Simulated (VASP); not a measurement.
# SnS2 in VASP: one cell, several levels of theory

SnS2 in the CdCl2 structure is computed at one geometry. Runs: PBE, LDA, PBEsol. The results are then set beside those of the unnamed code for the same cell. This is a trial cell built on a prototype, not taken from a measured structure, and it needn't be the compound's ground state.

Code: VASP 6.6.1. PAW datasets, plane waves. (Calculated; spin-unpolarised; the phase may be known or hypothetical.)

### 1 The system as given

The cell comes from an earlier relaxation with r2SCAN+rVV10 in another program.

Space group R-3m (No. 166), trigonal; a = 3.661 Å, c = 18.053 Å in the conventional setting, 23.29 Å³ an atom. Near Sn stand 6 S at 2.57 Å; near S stand 3 Sn at 2.57 Å.

The structure in full:

```xyz
3
Lattice="1.8307 1.0570 6.0176 -1.8307 1.0570 6.0176 0.0000 -2.1139 6.0176" Properties=species:S:1:pos:R:3 pbc="T T T"
Sn    0.0000    0.0000    0.0000
S     0.0000    0.0000    4.5554
S     0.0000    0.0000   13.4974
```

### 2 Single point with PBE

INCAR

```
ENCUT = 520.000000
SIGMA = 0.020000
EDIFF = 1.00e-07
GGA = PE
PREC = Accurate
IBRION = -1
ISIF = 2
ISMEAR = -1
NBANDS = 20
NELM = 120
NSW = 0
LASPH = .TRUE.
LCHARG = .FALSE.
LWAVE = .FALSE.
LREAL = .FALSE.
```

KPOINTS

```
KPOINTS created by Atomic Simulation Environment
0
Gamma
8 8 8
0 0 0
```

KPOINTS_OPT

```
special points
11
Reciprocal
0.0000000000 0.0000000000 0.0000000000 1
0.5000000000 0.0000000000 0.0000000000 1
0.5000000000 0.1872344083 -0.1872344083 1
0.8127655917 0.5000000000 0.1872344083 1
0.5000000000 0.5000000000 0.5000000000 1
0.3436172042 0.0000000000 -0.3436172042 1
0.6563827958 0.3436172042 0.0000000000 1
0.5000000000 0.5000000000 0.0000000000 1
0.6563827958 0.6563827958 0.1872344083 1
0.8127655917 0.3436172042 0.3436172042 1
0.1718086021 0.0000000000 -0.1718086021 1
```

POSCAR

```
Sn S
 1.0000000000000000
     1.8307252304451918    1.0569697046097715    6.0176040151792112
    -1.8307252304451918    1.0569697046097715    6.0176040151792112
     0.0000000000000000   -2.1139394092195429    6.0176040151792112
 Sn  S
   1   2
Cartesian
 -0.0000000000000000 -0.0000000000000000  0.0000000000000000
 -0.0000000000000000  0.0000000000000000  4.5554451568981520
  0.0000000000000001  0.0000000000000001 13.4973668886394815
```

The run uses the recommended PBE PAW datasets (26 valence electrons a neutral cell).

Started as:

```
$ mpirun -np 1 vasp_std
```

Printed to the terminal (iteration lines stand in OSZICAR):

```text
POSCAR found type information on POSCAR SnS
 POSCAR found :  2 types and       3 ions
 LDA part: xc-table for (Slater+PW92), standard interpolation
 POSCAR, INCAR and KPOINTS ok, starting setup
 FFT: planning ... GRIDC
 FFT: planning ... GRID_SOFT
 FFT: planning ... GRID
 WAVECAR not read
 entering main loop
 Start KPOINTS_OPT (optional k-point list driver)
k-point batch [1-11\11]
```

OSZICAR:

```text
N       E                     dE             d eps       ncg     rms          rms(c)
DAV:   1     0.212332601387E+03    0.21233E+03   -0.12289E+04  2676   0.154E+03
DAV:   2     0.117767898520E+02   -0.20056E+03   -0.19223E+03  2744   0.405E+02
DAV:   3    -0.127736223760E+02   -0.24550E+02   -0.23863E+02  3228   0.119E+02
DAV:   4    -0.136588833549E+02   -0.88526E+00   -0.88348E+00  3256   0.237E+01
DAV:   5    -0.136830936237E+02   -0.24210E-01   -0.24207E-01  3740   0.394E+00    0.868E+00
DAV:   6    -0.131930846279E+02    0.49001E+00   -0.98109E-01  3992   0.107E+01    0.624E+00
DAV:   7    -0.131663248444E+02    0.26760E-01   -0.29792E-01  3320   0.344E+00    0.207E+00
DAV:   8    -0.131653118335E+02    0.10130E-02   -0.28872E-02  3560   0.167E+00    0.641E-01
DAV:   9    -0.131657053721E+02   -0.39354E-03   -0.27973E-03  3084   0.405E-01    0.168E-01
DAV:  10    -0.131656964492E+02    0.89229E-05   -0.36325E-04  3536   0.135E-01    0.755E-02
DAV:  11    -0.131657480182E+02   -0.51569E-04   -0.74252E-05  2956   0.519E-02    0.217E-02
DAV:  12    -0.131657484956E+02   -0.47744E-06   -0.35992E-06  3516   0.129E-02    0.149E-02
DAV:  13    -0.131657505308E+02   -0.20352E-05   -0.37901E-06  2948   0.137E-02    0.482E-03
DAV:  14    -0.131657505365E+02   -0.56357E-08   -0.84040E-08  2776   0.201E-03
   1 F= -.13165751E+02 E0= -.13165751E+02  d E =-.644877E-11
       N       E                     dE             ncg
DAV:   1     0.338509094263E+04   -0.73861E+04      448
DAV:   2     0.118806812744E+04   -0.21970E+04      492
DAV:   3     0.922408609333E+03   -0.26566E+03      548
DAV:   4     0.912249413844E+03   -0.10159E+02      536
DAV:   5     0.911921679676E+03   -0.32773E+00      652
DAV:   6     0.911916853843E+03   -0.48258E-02      572
DAV:   7     0.911916708082E+03   -0.14576E-03      664
DAV:   8     0.911916707153E+03   -0.92865E-06      580
DAV:   9     0.911916707139E+03   -0.14245E-07      416
```

The lines after F= are the extra pass for the points of KPOINTS_OPT, at fixed density; their E is not a total energy.

From OUTCAR:

```text
k-points           NKPTS =     65   k-points in BZ     NKDIM =     65   number of bands    NBANDS=     20

   NELECT =      26.0000    total number of electrons

   dimension x,y,z NGX =    48 NGY =   48 NGZ =   48
   dimension x,y,z NGXF=    96 NGYF=   96 NGZF=   96

  energy-cutoff  :      520.00
  volume of cell :       69.87
      direct lattice vectors                 reciprocal lattice vectors
     1.830725230  1.056969705  6.017604015     0.273115808  0.157683485  0.055393032
    -1.830725230  1.056969705  6.017604015    -0.273115808  0.157683485  0.055393032
     0.000000000 -2.113939409  6.017604015     0.000000000 -0.315366970  0.055393032

 k-points in reciprocal lattice and weights: KPOINTS created by Atomic Simulation Env
   0.00000000  0.00000000  0.00000000       0.002
   0.12500000  0.00000000  0.00000000       0.012
   0.25000000  0.00000000  0.00000000       0.012
   0.37500000  0.00000000  0.00000000       0.012
   0.50000000  0.00000000  0.00000000       0.006
   0.12500000  0.12500000  0.00000000       0.012
   0.25000000  0.12500000  0.00000000       0.023
   0.37500000  0.12500000  0.00000000       0.023
[... 57 more k-points ...]

 E-fermi :   4.7902

 k-point     1 :       0.0000    0.0000    0.0000
  band No.  band energies     occupation
      1     -16.5653      2.00000
      2     -16.5653      2.00000
      3     -16.5254      2.00000
      4     -16.4979      2.00000
      5     -16.4979      2.00000
      6      -9.3712      2.00000
      7      -7.3675      2.00000
      8      -1.1159      2.00000
      9       3.7264      2.00000
     10       3.7264      2.00000
     11       4.0097      2.00000
     12       4.0097      2.00000
     13       4.2614      2.00000
     14       6.2925      0.00000
     15       7.9556      0.00000
     16       9.5983      0.00000
     17       9.5983      0.00000
     18      13.3268      0.00000
     19      13.4325      0.00000
     20      13.4325      0.00000

 k-point     2 :       0.1250    0.0000    0.0000
  band No.  band energies     occupation
      1     -16.5752      2.00000
      2     -16.5568      2.00000
      3     -16.5186      2.00000
      4     -16.5034      2.00000
      5     -16.4969      2.00000
      6      -9.1965      2.00000
      7      -7.2530      2.00000
      8      -1.0769      2.00000
      9       2.5065      2.00000
     10       3.2806      2.00000
     11       3.3349      2.00000
     12       4.1016      2.00000
     13       4.2074      2.00000
     14       7.0311      0.00000
     15       8.6385      0.00000
     16       9.5503      0.00000
     17      10.0033      0.00000
     18      12.6273      0.00000
     19      13.7283      0.00000
     20      13.8351      0.00000

 k-point     3 :       0.2500    0.0000    0.0000
  band No.  band energies     occupation
      1     -16.6025      2.00000
      2     -16.5417      2.00000
      3     -16.5194      2.00000
      4     -16.4960      2.00000
      5     -16.4887      2.00000
      6      -8.6933      2.00000
      7      -6.9831      2.00000
      8      -1.2424      2.00000
      9       1.0438      2.00000
     10       2.1797      2.00000
     11       2.6273      2.00000
     12       3.9758      2.00000
     13       4.0053      2.00000
     14       6.9456      0.00000
     15       9.2159      0.00000
     16      10.7663      0.00000
     17      10.8036      0.00000
     18      11.8371      0.00000
     19      13.4954      0.00000
     20      14.3988      0.00000

 k-point     4 :       0.3750    0.0000    0.0000
  band No.  band energies     occupation
      1     -16.6318      2.00000
      2     -16.5359      2.00000
      3     -16.5302      2.00000
      4     -16.4765      2.00000
      5     -16.4711      2.00000
      6      -7.9610      2.00000
      7      -6.8037      2.00000
      8      -2.0149      2.00000
      9       0.2849      2.00000
     10       1.7700      2.00000
     11       2.1368      2.00000
     12       3.5277      2.00000
     13       3.8501      2.00000
     14       6.3735      0.00000
     15       9.2264      0.00000
     16      11.1250      0.00000
     17      11.1800      0.00000
     18      11.6660      0.00000
     19      13.6483      0.00000
     20      14.6711      0.00000

 k-point     5 :       0.5000    0.0000    0.0000
  band No.  band energies     occupation
      1     -16.6442      2.00000
      2     -16.5354      2.00000
      3     -16.5345      2.00000
      4     -16.4684      2.00000
      5     -16.4618      2.00000
      6      -7.4111      2.00000
      7      -6.9255      2.00000
      8      -2.4593      2.00000
      9      -0.0454      2.00000
     10       1.9588      2.00000
     11       1.9723      2.00000
     12       3.1631      2.00000
     13       3.7830      2.00000
     14       6.1513      0.00000
     15       9.0291      0.00000
     16      11.2490      0.00000
     17      11.2592      0.00000
     18      11.3639      0.00000
     19      13.9962      0.00000
     20      14.9807      0.00000

 k-point     6 :       0.1250    0.1250    0.0000
  band No.  band energies     occupation
      1     -16.5752      2.00000
      2     -16.5568      2.00000
      3     -16.5186      2.00000
      4     -16.5034      2.00000
      5     -16.4969      2.00000
      6      -9.1909      2.00000
      7      -7.2658      2.00000
      8      -1.0454      2.00000
      9       2.4788      2.00000
     10       3.2440      2.00000
     11       3.3059      2.00000
     12       4.1496      2.00000
     13       4.2412      2.00000
     14       7.0339      0.00000
     15       8.6086      0.00000
     16       9.5233      0.00000
     17      10.0242      0.00000
     18      12.7171      0.00000
     19      13.6759      0.00000
     20      13.7482      0.00000

[... the tables of k-points 7 to 65 left out ...]

  Total        1.2576020      1.2576020      1.3418975      0.0000000     -0.0000000      0.0000000
  in kB       28.8398664     28.8398664     30.7729661      0.0000000     -0.0000000      0.0000000
  external PRESSURE =      29.4842329 kB  Pullay stress =       0.0000000 kB

 POSITION                                       TOTAL-FORCE (eV/Angst)
 -----------------------------------------------------------------------------------
      0.00000      0.00000      0.00000        -0.000000     -0.000000      0.000000
      0.00000      0.00000      4.55545         0.000000     -0.000000     -0.207252
      0.00000      0.00000     13.49737         0.000000      0.000000      0.207252
 -----------------------------------------------------------------------------------
    total drift:                               -0.000000     -0.000000     -0.000000

  FREE ENERGIE OF THE ION-ELECTRON SYSTEM (eV)
  ---------------------------------------------------
  free  energy   TOTEN  =       -13.1657505365 eV

  energy  without entropy=      -13.1657505365  energy(sigma->0) =      -13.16575054
```

Hardware: 1 MPI rank of Intel Xeon Platinum 8488C, shared host.

The levels at the points of KPOINTS_OPT are read from vasprun.xml.

Band energies at the special points (eV, zero at the top of v, the last band that the electrons fill by count):

| point | v−1 | v | c | c+1 |
| --- | --- | --- | --- | --- |
| Γ | -0.36 | -0.11 | 1.92 | 3.58 |
| L | -1.21 | -0.59 | 1.78 | 4.66 |
| B1 | -0.86 | -0.76 | 2.54 | 5.39 |
| B | -0.86 | -0.76 | 2.54 | 5.39 |
| Z | -0.26 | -0.26 | 3.00 | 3.74 |
| X | -0.88 | -0.78 | 2.58 | 5.64 |
| Q | -0.88 | -0.78 | 2.58 | 5.64 |

Gap with PBE: 1.11 eV, valence top at (0.17, 0.00, -0.17), conduction bottom at F. Least direct gap: 1.30 eV. Pressure: 2.95 GPa, and the largest force is 0.207 eV/Å, on atom 2 (S).

(Part 1 of 3 ends here.)

Wall times with 3 atoms in the input: LDA single point, 3.8 min; PBE single point, 3.9 min; PBEsol single point, 4.1 min. They ran on one MPI rank of Intel Xeon Platinum 8488C. This isn't a like-for-like benchmark. The machines were shared, so the times are rough.
